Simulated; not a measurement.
# CsH: a single-point run

Wanted: a converged single-point run for CsH, and a check of what comes out. The structure is shown as the input types it.

Method: density functional or hybrid calculation with the settings of its input, plane waves (as first typed).

4 further runs of the same task are left out: 1 for a known fault of the program, 3 that didn't finish.

### Step 1. The starting structure

Symmetry: Fm-3m, No. 225, cubic system. Conventional cell: a = 6.379 Å, b = 6.379 Å, c = 6.379 Å, α = 90.00°, β = 90.00°, γ = 90.00°. Cs (site symmetry m-3m) is surrounded by 6 H at 3.19 Å. Around H (site symmetry m-3m) lie 6 Cs at 3.19 Å.

Coordinates:

```cif
data_structure
_symmetry_space_group_name_H-M 'P 1'
_symmetry_Int_Tables_number 1
_cell_length_a 4.5103
_cell_length_b 4.5103
_cell_length_c 4.5103
_cell_angle_alpha 60.000
_cell_angle_beta 60.000
_cell_angle_gamma 60.000
_cell_volume 64.88
loop_
_atom_site_label
_atom_site_type_symbol
_atom_site_fract_x
_atom_site_fract_y
_atom_site_fract_z
_atom_site_occupancy
Cs1 Cs 0.00000 0.00000 0.00000 1
H1 H 0.50000 0.50000 0.50000 1
```

### Step 2. Running it

Input file input.yaml:

```yaml
crystal:
  lattice:
    - [0.0, 3.1892664561, 3.1892664561]
    - [3.1892664561, 0.0, 3.1892664561]
    - [3.1892664561, 3.1892664561, 0.0]
  atoms:
    - { symbol: Cs, position: [0.0, 0.0, 0.0] }
    - { symbol: H, position: [0.5, 0.5, 0.5] }
kpoints:
  mp_grid: { grid: [4, 4, 4] }
hamiltonian:
  xc: hse06
scf:
  occupations: { method: gaussian, width: 1.5 }
  n_extra_bands: 4
output:
  forces: true
  stress: true
  eigenvalues: true
```

The run is started by

```bash
$ dft run input.yaml --threads 4 --pin off --max-ram 3686MiB --backend cpu --events-out ev --progress --plain --runs-dir out
```

Q: Will this input give a usable result? If not, why, and what should change?

The run converged and reported no error, with warnings (stress exchange threshold loose, stress scf threshold loose). Its log warns: «output.stress: scf.convergence.dr2_threshold = 1e-7 eV (the SCF's general default) is looser than the 2e-10 eV advised for a printed stress (1e-10 eV for each atom of the ...»

The suspect setting: scf.occupations.method is gaussian; scf.occupations.width is 1.5. A smearing this wide moves electrons out of filled levels into empty ones.

To check: delete scf.occupations.width (the default then holds) and set scf.occupations.method to fixed.

Cost: of two timed runs behind this (inputs of 2 atoms), the shorter took 5.6 s of wall time and the longer 5.9 s, on 4 threads (processor not recorded). Among them: HSE06 single point, 5.6 s. The program was a development build.
